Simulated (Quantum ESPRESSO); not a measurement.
# TiSe (F-43m) in Quantum ESPRESSO: reference runs

Aim: a first look at TiSe with PBE, on the cell as given and on a disturbed one.

All numbers are computed with Quantum ESPRESSO 7.5; they aren't measurements. Logs are shortened: lines on timing, memory, paths and dates and some standing lists are left out, and cuts for length are marked.

### Step 1. The crystal as given

The structure is cubic, space group F-43m (No. 216). Conventional cell: a = 6.206 Å, b = 6.206 Å, c = 6.206 Å, α = 90.00°, β = 90.00°, γ = 90.00°. Ti (site symmetry -43m) is surrounded by 4 Se at 2.69 Å. Se (site symmetry -43m) has 4 Ti at 2.69 Å as nearest neighbours.

The cell comes from a database or a generator and needn't be the stable form of this composition.

### Step 2. Single point, PBE

The input, pw.in:

```
&CONTROL
  calculation = 'scf'
  prefix = 'pwscf'
  outdir = './tmp'
  pseudo_dir = './pseudo'
  tprnfor = .true.
  tstress = .true.
  disk_io = 'nowf'
/
&SYSTEM
  ibrav = 0
  nat = 2
  ntyp = 2
  ecutwfc = 55
  ecutrho = 440
  nbnd = 15
  occupations = 'smearing'
  smearing = 'fd'
  degauss = 0.00367493
/
&ELECTRONS
  conv_thr = 4d-10
  electron_maxstep = 120
  mixing_beta = 0.5
/
ATOMIC_SPECIES
Ti    47.8670 ti_pbe_v1.4.uspp.F.UPF
Se    78.9710 Se_pbe_v1.uspp.F.UPF
CELL_PARAMETERS angstrom
   0.0000000000    3.1030036500    3.1030036500
   3.1030036500    0.0000000000    3.1030036500
   3.1030036500    3.1030036500    0.0000000000
ATOMIC_POSITIONS crystal
Ti     0.0000000000    0.0000000000    0.0000000000
Se     0.2500000000    0.2500000000    0.2500000000
K_POINTS automatic
8 8 8 0 0 0
```

Potentials or basis: SSSP 1.3 efficiency PBE.

Command:

```console
$ OMP_NUM_THREADS=1 pw.x -in pw.in > pw.out
```

pw.out:

```text
This program is part of the open-source Quantum ESPRESSO suite
     for quantum simulation of materials; please cite
         "P. Giannozzi et al., J. Phys.:Condens. Matter 21 395502 (2009);
         "P. Giannozzi et al., J. Phys.:Condens. Matter 29 465901 (2017);
         "P. Giannozzi et al., J. Chem. Phys. 152 154105 (2020);
     in publications or presentations arising from this work. More details at

     Message from routine setup:
     using ibrav=0 with symmetry is DISCOURAGED, use correct ibrav instead

     G-vector sticks info
     --------------------
     sticks:   dense  smooth     PW     G-vecs:    dense   smooth      PW
     Sum        2077    1039    313                62847    22219    3695

     Using Slab Decomposition

     bravais-lattice index     =            0
     lattice parameter (alat)  =       8.2927  a.u.
     unit-cell volume          =     403.2491 (a.u.)^3
     number of atoms/cell      =            2
     number of atomic types    =            2
     number of electrons       =        18.00
     number of Kohn-Sham states=           15
     kinetic-energy cutoff     =      55.0000  Ry
     charge density cutoff     =     440.0000  Ry
     scf convergence threshold =      4.0E-10
     mixing beta               =       0.5000
     number of iterations used =            8  plain     mixing
     Exchange-correlation= SLA  PW   PBE  PBE
                           (   1   4   3   4   0   0   0)

     celldm(1)=   8.292704  celldm(2)=   0.000000  celldm(3)=   0.000000
     celldm(4)=   0.000000  celldm(5)=   0.000000  celldm(6)=   0.000000

     crystal axes: (cart. coord. in units of alat)
               a(1) = (   0.000000   0.707107   0.707107 )
               a(2) = (   0.707107   0.000000   0.707107 )
               a(3) = (   0.707107   0.707107   0.000000 )

     reciprocal axes: (cart. coord. in units 2 pi/alat)
               b(1) = ( -0.707107  0.707107  0.707107 )
               b(2) = (  0.707107 -0.707107  0.707107 )
               b(3) = (  0.707107  0.707107 -0.707107 )

     PseudoPot. # 1 for Ti read from file:
     ti_pbe_v1.4.uspp.F.UPF
     Pseudo is Ultrasoft + core correction, Zval = 12.0
     Generated by new atomic code, or converted to UPF format
     Using radial grid of  851 points,  6 beta functions with:
                l(1) =   0
                l(2) =   0
                l(3) =   1
                l(4) =   1
                l(5) =   2
                l(6) =   2
     Q(r) pseudized with  6 coefficients,  rinner =    1.000   1.000   1.000
                                                       1.000   1.000

     PseudoPot. # 2 for Se read from file:
     Se_pbe_v1.uspp.F.UPF
     Pseudo is Ultrasoft + core correction, Zval =  6.0
     Generated by new atomic code, or converted to UPF format
     Using radial grid of  877 points,  6 beta functions with:
                l(1) =   0
                l(2) =   0
                l(3) =   1
                l(4) =   1
                l(5) =   2
                l(6) =   2
     Q(r) pseudized with  8 coefficients,  rinner =    1.300   1.300   1.300
                                                       1.300   1.300

     atomic species   valence    mass     pseudopotential
     Ti               12.00    47.86700     Ti( 1.00)
     Se                6.00    78.97100     Se( 1.00)

     24 Sym. Ops. (no inversion) found

   Cartesian axes

     site n.     atom                  positions (alat units)
         1        Ti     tau(   1) = (   0.0000000   0.0000000   0.0000000  )
         2        Se     tau(   2) = (   0.3535534   0.3535534   0.3535534  )

     number of k points=    29  Fermi-Dirac smearing, width (Ry)=  0.0037
                       cart. coord. in units 2pi/alat
        k(    1) = (   0.0000000   0.0000000   0.0000000), wk =   0.0039062
        k(    2) = (   0.0883883   0.0883883  -0.0883883), wk =   0.0312500
        k(    3) = (   0.1767767   0.1767767  -0.1767767), wk =   0.0312500
        k(    4) = (   0.2651650   0.2651650  -0.2651650), wk =   0.0312500
        k(    5) = (  -0.3535534  -0.3535534   0.3535534), wk =   0.0156250
        k(    6) = (   0.1767767   0.0000000   0.0000000), wk =   0.0234375
[... 21 lines left out ...]
        k(   28) = (  -0.7071068   0.1767767  -0.0000000), wk =   0.0468750
        k(   29) = (  -0.7071068   0.3535534   0.0000000), wk =   0.0234375

     Dense  grid:    62847 G-vectors     FFT dimensions: (  60,  60,  60)

     Smooth grid:    22219 G-vectors     FFT dimensions: (  40,  40,  40)

     Check: negative core charge=   -0.000002

     Initial potential from superposition of free atoms

     starting charge      16.9999, renormalised to      18.0000

     negative rho (up, down):  1.525E-03 0.000E+00
     Starting wfcs are   14 randomized atomic wfcs +    1 random wfcs

     Self-consistent Calculation

     iteration #  1     ecut=    55.00 Ry     beta= 0.50
     Davidson diagonalization with overlap
     ethr =  1.00E-02,  avg # of iterations =  4.3

     negative rho (up, down):  1.424E-03 0.000E+00

     total energy              =    -162.81582869 Ry
     estimated scf accuracy    <       0.21626250 Ry

     iteration #  2     ecut=    55.00 Ry     beta= 0.50
     Davidson diagonalization with overlap
     ethr =  1.20E-03,  avg # of iterations =  3.5

     negative rho (up, down):  7.140E-04 0.000E+00

     total energy              =    -162.83350772 Ry
     estimated scf accuracy    <       0.39401827 Ry
[... 64 lines left out ...]
     iteration # 10     ecut=    55.00 Ry     beta= 0.50
     Davidson diagonalization with overlap
     ethr =  7.30E-12,  avg # of iterations =  5.6

     negative rho (up, down):  2.907E-04 0.000E+00

     total energy              =    -162.90653089 Ry
     estimated scf accuracy    <          4.4E-10 Ry

     iteration # 11     ecut=    55.00 Ry     beta= 0.50
     Davidson diagonalization with overlap
     ethr =  2.42E-12,  avg # of iterations =  2.2

     negative rho (up, down):  2.907E-04 0.000E+00

     End of self-consistent calculation

          k = 0.0000 0.0000 0.0000 (  2733 PWs)   bands (ev):

   -51.7997 -28.0546 -28.0546 -28.0546  -7.7784   2.4970   2.4970   2.4970
     6.1956   6.1956   6.3801   8.3495   8.3495   8.3495  11.8423

          k = 0.0884 0.0884-0.0884 (  2755 PWs)   bands (ev):

   -51.7996 -28.0561 -28.0548 -28.0548  -7.7304   2.2243   2.5161   2.5161
     6.1692   6.1692   6.7913   8.0898   8.2474   8.2474  11.6010

          k = 0.1768 0.1768-0.1768 (  2776 PWs)   bands (ev):

   -51.7994 -28.0597 -28.0553 -28.0553  -7.6116   1.7151   2.5581   2.5581
     6.1568   6.1568   7.0509   7.9643   7.9643   8.0758  11.3449

          k = 0.2652 0.2652-0.2652 (  2797 PWs)   bands (ev):

   -51.7993 -28.0634 -28.0559 -28.0559  -7.4881   1.3199   2.5932   2.5932
     6.2420   6.2420   6.5393   7.6003   7.6003   8.6167  11.6093

          k =-0.3536-0.3536 0.3536 (  2788 PWs)   bands (ev):

   -51.7992 -28.0649 -28.0561 -28.0561  -7.4355   1.1766   2.6055   2.6055
     6.3090   6.3283   6.3283   7.4027   7.4027   8.7608  11.9391

          k = 0.1768 0.0000 0.0000 (  2766 PWs)   bands (ev):

   -51.7996 -28.0561 -28.0551 -28.0551  -7.7145   2.1779   2.5070   2.5070
     6.0621   6.2461   6.9286   8.0582   8.0582   8.3093  11.3726

          k = 0.2652 0.0884-0.0884 (  2777 PWs)   bands (ev):

   -51.7995 -28.0588 -28.0557 -28.0556  -7.6194   1.8075   2.5209   2.5328
     5.9674   6.2830   7.2462   7.7142   7.7585   8.4103  11.2261

          k = 0.3536 0.1768-0.1768 (  2782 PWs)   bands (ev):

   -51.7993 -28.0623 -28.0563 -28.0563  -7.4971   1.4516   2.4986   2.5728
     6.0052   6.3394   6.6407   7.4453   7.6015   8.9798  11.3778

          k =-0.2652-0.4419 0.4419 (  2779 PWs)   bands (ev):

   -51.7992 -28.0644 -28.0570 -28.0564  -7.4201   1.2783   2.4478   2.6057
     6.0979   6.3314   6.3397   7.3243   7.3265   9.2563  11.4947

          k =-0.1768-0.3536 0.3536 (  2794 PWs)   bands (ev):

   -51.7992 -28.0639 -28.0571 -28.0561  -7.4376   1.3259   2.4191   2.6186
     6.1763   6.2171   6.4184   7.2094   7.5682   9.2277  11.4745

          k =-0.0884-0.2652 0.2652 (  2778 PWs)   bands (ev):

   -51.7993 -28.0611 -28.0566 -28.0555  -7.5380   1.5746   2.4357   2.6012
     6.0497   6.2825   6.8167   7.3468   7.9480   8.8004  11.4277

          k = 0.0000-0.1768 0.1768 (  2764 PWs)   bands (ev):

   -51.7995 -28.0579 -28.0557 -28.0550  -7.6588   1.9411   2.4801   2.5574
     6.0677   6.2223   7.2020   7.6141   8.2167   8.2181  11.4972

          k = 0.3536 0.0000 0.0000 (  2786 PWs)   bands (ev):

   -51.7994 -28.0598 -28.0564 -28.0564  -7.5569   1.6451   2.5402   2.5402
     5.7660   6.3714   7.4342   7.4563   7.4563   8.4676  10.9413

          k = 0.4419 0.0884-0.0884 (  2777 PWs)   bands (ev):

   -51.7992 -28.0622 -28.0573 -28.0570  -7.4586   1.4445   2.4856   2.5713
     5.7073   6.4286   6.7304   7.1843   7.3693   9.1561  11.0975

          k =-0.1768-0.5303 0.5303 (  2783 PWs)   bands (ev):

   -51.7991 -28.0637 -28.0585 -28.0572  -7.3821   1.4161   2.2595   2.6073
     5.7421   6.3018   6.3823   7.1232   7.1901   9.8240  11.3368

          k =-0.0884-0.4419 0.4419 (  2777 PWs)   bands (ev):

   -51.7991 -28.0635 -28.0593 -28.0568  -7.3742   1.5402   2.0325   2.6322
     5.7953   6.1951   6.4329   6.9925   7.3641  10.1324  11.1858

          k = 0.0000-0.3536 0.3536 (  2778 PWs)   bands (ev):

   -51.7992 -28.0624 -28.0586 -28.0561  -7.4397   1.5541   2.1546   2.6319
     6.0531   6.1562   6.5042   7.0285   7.7044   9.8340  11.1100

          k = 0.5303-0.0000 0.0000 (  2794 PWs)   bands (ev):

   -51.7992 -28.0636 -28.0577 -28.0577  -7.3943   1.2924   2.5878   2.5878
     5.5331   6.5022   6.7134   6.9344   6.9344   9.1813  11.0409

          k =-0.0884-0.6187 0.6187 (  2786 PWs)   bands (ev):

   -51.7991 -28.0644 -28.0586 -28.0579  -7.3424   1.2837   2.4528   2.6106
     5.5168   6.2818   6.4686   6.8834   6.9390   9.5999  11.2024

          k = 0.0000-0.5303 0.5303 (  2784 PWs)   bands (ev):

   -51.7991 -28.0638 -28.0598 -28.0575  -7.3344   1.4988   2.0771   2.6281
     5.5335   6.3032   6.3106   6.9523   7.0898  10.0468  11.4910

          k =-0.7071 0.0000 0.0000 (  2778 PWs)   bands (ev):

   -51.7991 -28.0651 -28.0582 -28.0582  -7.3254   1.1820   2.6125   2.6125
     5.4858   6.2850   6.5581   6.7319   6.7319   9.4380  11.0577

          k = 0.3536 0.1768 0.0000 (  2771 PWs)   bands (ev):

   -51.7993 -28.0609 -28.0570 -28.0560  -7.5224   1.5897   2.4197   2.5832
     5.8880   6.3493   6.8933   7.2370   7.7670   9.0015  11.2674

          k =-0.2652-0.4419 0.6187 (  2776 PWs)   bands (ev):

   -51.7992 -28.0630 -28.0581 -28.0566  -7.4228   1.4640   2.2646   2.6049
     5.9286   6.2126   6.4915   7.0601   7.5303   9.7912  11.2914

          k =-0.1768-0.3536 0.5303 (  2774 PWs)   bands (ev):

   -51.7991 -28.0639 -28.0585 -28.0569  -7.3808   1.4376   2.1810   2.6083
     5.8607   6.1833   6.4143   7.0710   7.3394  10.0187  11.1958

          k =-0.1768-0.5303 0.7071 (  2774 PWs)   bands (ev):

   -51.7991 -28.0634 -28.0584 -28.0575  -7.3834   1.3944   2.3657   2.5812
     5.6474   6.2546   6.5346   6.9126   7.2760   9.7361  11.2957

          k =-0.0884-0.4419 0.6187 (  2773 PWs)   bands (ev):

   -51.7991 -28.0636 -28.0595 -28.0577  -7.3414   1.5467   2.0630   2.5810
     5.5747   6.1152   6.4644   6.8915   7.2443  10.3632  11.4828

          k = 0.0000-0.3536 0.5303 (  2764 PWs)   bands (ev):

   -51.7991 -28.0632 -28.0598 -28.0573  -7.3581   1.6702   1.9106   2.5995
     5.6897   6.0879   6.4969   6.8955   7.3650  10.7775  10.9691

          k =-0.7071 0.1768-0.0000 (  2794 PWs)   bands (ev):

   -51.7991 -28.0644 -28.0589 -28.0582  -7.3250   1.3506   2.3478   2.5726
     5.4793   6.1293   6.5081   6.7742   7.0715   9.9023  11.3552

          k =-0.7071 0.3536 0.0000 (  2780 PWs)   bands (ev):

   -51.7991 -28.0634 -28.0599 -28.0582  -7.3247   1.7802   1.8275   2.5340
     5.4740   6.0434   6.5059   6.8094   7.2824  10.8761  11.9004

     the Fermi energy is     6.1062 ev

!    total energy              =    -162.90653089 Ry
     estimated scf accuracy    <          4.1E-11 Ry
     smearing contrib. (-TS)   =      -0.00360009 Ry
     internal energy E=F+TS    =    -162.90293080 Ry

     The total energy is F=E-TS. E is the sum of the following terms:
     one-electron contribution =     -76.51814895 Ry
     hartree contribution      =      41.43431811 Ry
     xc contribution           =     -47.60237947 Ry
     ewald contribution        =     -80.21672050 Ry

     convergence has been achieved in  11 iterations

     negative rho (up, down):  2.907E-04 0.000E+00

     Forces acting on atoms (cartesian axes, Ry/au):

     atom    1 type  1   force =    -0.00000000    0.00000000   -0.00000000
     atom    2 type  2   force =     0.00000000   -0.00000000    0.00000000

     Total force =     0.000000     Total SCF correction =     0.000000

     Computing stress (Cartesian axis) and pressure

     negative rho (up, down):  2.907E-04 0.000E+00
          total   stress  (Ry/bohr**3)                   (kbar)     P=      -98.77
  -0.00067140  -0.00000000  -0.00000000          -98.77       -0.00       -0.00
  -0.00000000  -0.00067140  -0.00000000           -0.00      -98.77       -0.00
  -0.00000000  -0.00000000  -0.00067140           -0.00       -0.00      -98.77

=------------------------------------------------------------------------------=
   JOB DONE.
=------------------------------------------------------------------------------=
```

Run time: 37 s. Hardware: 1 thread of Arm Neoverse V1, shared host; peak memory 0.27 GiB.

Results:

* Free energy: -2216.4563 eV
* Pressure: -9.9 GPa
* Band gap on the k mesh: none (metal or under the smearing width)

Levels at points of the mesh, in eV from the Fermi level:
| k point | band 6 | band 7 | band 8 | band 9 | band 10 | band 11 | band 12 | band 13 |
| --- | --- | --- | --- | --- | --- | --- | --- | --- |
| (0.00, 0.00, 0.00) | -3.61 | -3.61 | -3.61 | 0.09 | 0.09 | 0.27 | 2.24 | 2.24 |
| (0.00, 0.00, -0.50) | -4.93 | -3.50 | -3.50 | 0.20 | 0.22 | 0.22 | 1.30 | 1.30 |
| (0.00, -0.50, -0.50) | -4.92 | -3.49 | -3.49 | -0.62 | 0.18 | 0.45 | 0.63 | 0.63 |

### Step 3. Single point, PBE (atoms moved at random, drawn with an rms of 0.05 Å)

Edit pw.in of step 2 so:

```diff
@@ -33,4 +33,4 @@
 ATOMIC_POSITIONS crystal
-Ti     0.0000000000    0.0000000000    0.0000000000
-Se     0.2500000000    0.2500000000    0.2500000000
+Ti     0.0023960000   -0.0003040000    0.0014190000
+Se     0.2428910000    0.2422580000    0.2655340000
 K_POINTS automatic
```

Potentials or basis: SSSP 1.3 efficiency PBE.

Command:

```console
$ OMP_NUM_THREADS=1 pw.x -in pw.in > pw.out
```

pw.out:

```text
This program is part of the open-source Quantum ESPRESSO suite
     for quantum simulation of materials; please cite
[... 6 lines left out ...]
     --------------------
     sticks:   dense  smooth     PW     G-vecs:    dense   smooth      PW
     Sum        2077    1039    313                62847    22219    3695

     Using Slab Decomposition

     bravais-lattice index     =            0
     lattice parameter (alat)  =       8.2927  a.u.
     unit-cell volume          =     403.2491 (a.u.)^3
     number of atoms/cell      =            2
     number of atomic types    =            2
     number of electrons       =        18.00
     number of Kohn-Sham states=           15
     kinetic-energy cutoff     =      55.0000  Ry
     charge density cutoff     =     440.0000  Ry
     scf convergence threshold =      4.0E-10
     mixing beta               =       0.5000
     number of iterations used =            8  plain     mixing
     Exchange-correlation= SLA  PW   PBE  PBE
                           (   1   4   3   4   0   0   0)

     celldm(1)=   8.292704  celldm(2)=   0.000000  celldm(3)=   0.000000
     celldm(4)=   0.000000  celldm(5)=   0.000000  celldm(6)=   0.000000

     crystal axes: (cart. coord. in units of alat)
               a(1) = (   0.000000   0.707107   0.707107 )
               a(2) = (   0.707107   0.000000   0.707107 )
               a(3) = (   0.707107   0.707107   0.000000 )

     reciprocal axes: (cart. coord. in units 2 pi/alat)
[... 37 lines left out ...]

   Cartesian axes

     site n.     atom                  positions (alat units)
         1        Ti     tau(   1) = (   0.0007884   0.0026976   0.0014793  )
         2        Se     tau(   2) = (   0.3590632   0.3595108   0.3430521  )

     number of k points=   260  Fermi-Dirac smearing, width (Ry)=  0.0037

     Number of k-points >= 100: set verbosity='high' to print them.

     Dense  grid:    62847 G-vectors     FFT dimensions: (  60,  60,  60)

     Smooth grid:    22219 G-vectors     FFT dimensions: (  40,  40,  40)

     Check: negative core charge=   -0.000002

     Initial potential from superposition of free atoms

     starting charge      16.9999, renormalised to      18.0000

     negative rho (up, down):  1.434E-03 0.000E+00
     Starting wfcs are   14 randomized atomic wfcs +    1 random wfcs

     Self-consistent Calculation

     iteration #  1     ecut=    55.00 Ry     beta= 0.50
     Davidson diagonalization with overlap
     ethr =  1.00E-02,  avg # of iterations =  4.2

     negative rho (up, down):  1.341E-03 0.000E+00
[... 85 lines left out ...]
     iteration # 11     ecut=    55.00 Ry     beta= 0.50
     Davidson diagonalization with overlap
     ethr =  2.24E-12,  avg # of iterations =  4.9

     negative rho (up, down):  4.242E-04 0.000E+00

     End of self-consistent calculation

     Number of k-points >= 100: set verbosity='high' to print the bands.

     the Fermi energy is     6.1026 ev

!    total energy              =    -162.90611710 Ry
     estimated scf accuracy    <          9.5E-11 Ry
     smearing contrib. (-TS)   =      -0.00359734 Ry
     internal energy E=F+TS    =    -162.90251977 Ry

     The total energy is F=E-TS. E is the sum of the following terms:
     one-electron contribution =     -76.53332570 Ry
     hartree contribution      =      41.44106765 Ry
     xc contribution           =     -47.60286052 Ry
     ewald contribution        =     -80.20740119 Ry

     convergence has been achieved in  11 iterations

     negative rho (up, down):  4.242E-04 0.000E+00

     Forces acting on atoms (cartesian axes, Ry/au):

     atom    1 type  1   force =     0.00290641    0.00222153   -0.00668938
     atom    2 type  2   force =    -0.00290641   -0.00222153    0.00668938

     Total force =     0.010782     Total SCF correction =     0.000000

     Computing stress (Cartesian axis) and pressure

     negative rho (up, down):  4.242E-04 0.000E+00
          total   stress  (Ry/bohr**3)                   (kbar)     P=      -98.27
  -0.00066685   0.00003385  -0.00001104          -98.10        4.98       -1.62
   0.00003385  -0.00066646  -0.00001453            4.98      -98.04       -2.14
  -0.00001104  -0.00001453  -0.00067081           -1.62       -2.14      -98.68

=------------------------------------------------------------------------------=
   JOB DONE.
=------------------------------------------------------------------------------=
```

Run time: 3.7 min. Hardware: 1 thread of Arm Neoverse V1, shared host; peak memory 0.41 GiB.

Results:

- Free energy: -2216.4506 eV
- Pressure: -9.8 GPa
- Largest force: 0.196 eV/Å
- Band gap on the k mesh: none (metal or under the smearing width)

Forces in eV/Å, atoms in the order of the input:
```
Ti   0.075  0.057 -0.172
Se  -0.075 -0.057  0.172
```

Stress tensor (GPa, compression positive):
```
-9.81  0.50 -0.16
 0.50 -9.80 -0.21
-0.16 -0.21 -9.87
```
